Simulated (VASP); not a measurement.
Set up this calculation in VASP 6.6.1, as the native input.

```
Task                   : single point
Functional             : PBEsol
Potentials or basis    : VASP PAW PBE potentials, release 64 (Ca_sv)
Cutoff                 : 520 eV
k mesh                 : 6 × 6 × 6
Occupations            : fermi-dirac, width 0.05 eV
Spin                   : no spin polarisation
Dipole correction      : no
Further INCAR settings : ALGO = Normal; EDIFF = 1e-06; NBANDS = 17
```

The structure of Ca lies in POSCAR:

```
Ca
1.0
    0.0000000000      2.6284689127      2.6284689127
    2.6284689127      0.0000000000      2.6284689127
    2.6284689127      2.6284689127      0.0000000000
Ca
2
Direct
    0.0000000000      0.0000000000      0.0000000000
    0.2500000000      0.2500000000      0.2500000000
```

The cell was built by a generator and needn't be a form met in nature.

One way to write it, as run:

INCAR

```
SYSTEM = Ca
PREC     = Accurate       ! precision mode
ENCUT    = 520            ! plane-wave cutoff, eV
EDIFF    = 1E-6           ! SCF threshold, eV
ISMEAR   = -1             ! smearing method
SIGMA    = 0.05           ! smearing width, eV
LREAL    = .False.        ! projectors in reciprocal space
LASPH    = .True.         ! aspherical terms in the spheres
NELM     = 100            ! most SCF steps
ALGO     = Normal         ! electronic algorithm
ISIF     = 2              ! what is computed and relaxed
LWAVE    = .False.        ! write WAVECAR
LCHARG   = .True.         ! write CHGCAR
GGA      = PS             ! functional
LELF     = .True.         ! ELF
LVHAR    = .True.       
NBANDS   = 17             ! bands
```

KPOINTS

```
Automatic mesh
0
Gamma
  6 6 6
  0 0 0
```

Potentials or basis: VASP PAW PBE potentials, release 64 (Ca_sv).

Run with:

```bash
$ cat potpaw_PBE.64/Ca_sv/POTCAR > POTCAR
$ mpirun -np 1 vasp_std > vasp.out
```

It gave:

```json
{
  "Pressure": "32.1 GPa",
  "Band gap on the k mesh": "none (metal or under the smearing width)"
}
```

Caveat: the pressure on the cell as given is tens of GPa; the PAW data sets were made with another functional, which shifts forces and pressure a little.

It took 5.7 s on 1 thread of Intel(R) Xeon(R) 6975P-C (Granite Rapids), with other jobs on the host, peak memory 0.15 GiB.
